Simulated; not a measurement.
Trial structures of Al3BSb4: starts and ends

These are results of DFT PBE, scalar-relativistic, plane waves, PAW, not measurements. Settings: cutoff 420 eV, Γ-centred meshes spaced at most about 0.3 Å⁻¹, and about 0.25 Å⁻¹ or finer for metals (2π included), Gaussian smearing. No spin polarisation in the final relaxations.

Each guess was relaxed in cell and atoms at zero pressure, within the symmetry of its start. All energies are static (0 K, no zero-point motion). Coordination counts Sb atoms around Al and B (those within 1.25 times the shortest such distance or 1.15 times the sum of covalent radii; a plus sign parts nearer from farther groups). For orderings, «n of Z unlike» gives the unlike atoms among the Z nearest shared sites at the start, averaged over those sites.

```json
{"guess": "1", "made from": "Al/B on wurtzite sites, 3.0 of 12 unlike", "start group": "P3m1", "V start (Å³/atom)": "21.9", "end group": "P3m1", "V end (Å³/atom)": "27.2", "coordination at the end": "Al 4, B 1+3", "gap on mesh (eV)": "0", "E over the lowest end (meV/atom)": "38"}
{"guess": "2", "made from": "Al/B on zinc blende sites, 5.0 of 12 unlike", "start group": "Amm2", "V start (Å³/atom)": "21.9", "end group": "?", "V end (Å³/atom)": "?", "coordination at the end": "?", "gap on mesh (eV)": "?", "E over the lowest end (meV/atom)": "?"}
{"guess": "3", "made from": "Al/B on zinc blende sites, 4.0 of 12 unlike", "start group": "P-4m2", "V start (Å³/atom)": "21.9", "end group": "P-4m2", "V end (Å³/atom)": "27.0", "coordination at the end": "Al 4, B 4", "gap on mesh (eV)": "0.19", "E over the lowest end (meV/atom)": "15"}
{"guess": "4", "made from": "Al/B on zinc blende sites, 6.0 of 12 unlike", "start group": "P-43m", "V start (Å³/atom)": "21.9", "end group": "P-43m", "V end (Å³/atom)": "27.0", "coordination at the end": "Al 4, B 4", "gap on mesh (eV)": "0", "E over the lowest end (meV/atom)": "0"}
```

Guess 2 as it starts:

```
Al B Sb
1.0
     3.95485    0.00000    0.00000
     0.00000    3.95485    5.59301
     0.00000   -3.95485    5.59301
Al B Sb
3 1 4
Direct
  0.00000 0.00000 0.00000
  0.50000 0.50000 0.00000
  0.50000 0.00000 0.50000
  0.00000 0.50000 0.50000
  0.50000 0.12500 0.12500
  0.00000 0.62500 0.12500
  0.00000 0.12500 0.62500
  0.50000 0.62500 0.62500
```

**Question.** Predict the end of this guess and its energy over the lowest end.

**Answer.** It ends in Al and B ordered on zinc blende sites, space group Amm2 (No. 38), with a = 4.220 Å, b = 8.503 Å, c = 12.081 Å, 27.1 Å³/atom and a gap of 0.10 eV; its coordination is Al 4, B 4. It lies 20 meV/atom over the lowest end, above guess 3 and below guess 1. Counting Sb atoms around Al and B, this end and the lowest (guess 4) both have Al 4, B 4.

```cif
data_structure
_symmetry_space_group_name_H-M 'Amm2'
_symmetry_Int_Tables_number 38
_cell_length_a 4.2200
_cell_length_b 8.5032
_cell_length_c 12.0808
_cell_angle_alpha 90.000
_cell_angle_beta 90.000
_cell_angle_gamma 90.000
_cell_volume 433.50
loop_
_atom_site_label
_atom_site_type_symbol
_atom_site_symmetry_multiplicity
_atom_site_Wyckoff_symbol
_atom_site_fract_x
_atom_site_fract_y
_atom_site_fract_z
_atom_site_occupancy
Al1 Al 2 a 0.00000 0.50000 0.49762 1
Al2 Al 4 e 0.50000 0.74991 0.75042 1
B1 B 2 a 0.00000 0.50000 0.99826 1
Sb1 Sb 2 b 0.50000 0.50000 0.62465 1
Sb2 Sb 4 d 0.00000 0.72782 0.88543 1
Sb3 Sb 2 b 0.50000 0.50000 0.10777 1
```

The zero of energy is the elements' standard structures at the same level; no fitted shifts are applied.

**Question.** Is the lowest end bound against the elements?

**Answer.** No: its formation energy is +0.07 eV/atom. The separate elements lie lower, so it is unstable against them.

Spin–orbit coupling, which can matter for Sb, is left out. Kohn–Sham gaps at this level usually fall short of measured ones. The missing spin–orbit coupling can work the other way here. The zero gap of P3m1 may come from the functional, which often closes small gaps, or the cell may be a true semimetal. Cells relaxed within their symmetry can be saddle points. A lower structure may well exist outside this small set. Some candidate types were left out of the draw beforehand, so a known form may be missing.

Timing: 4 of the runs behind this (PBE cell relaxation; inputs of 8 atoms) took 91 s to 6.8 min of wall time each, on one thread of Arm Neoverse V1. Launch command: `dft run input.yaml --threads 1 --pin off --max-ram 2560MiB --backend cpu --events-out ev --progress --plain --runs-dir out`. The hosts were shared with other jobs. The program was a development build.
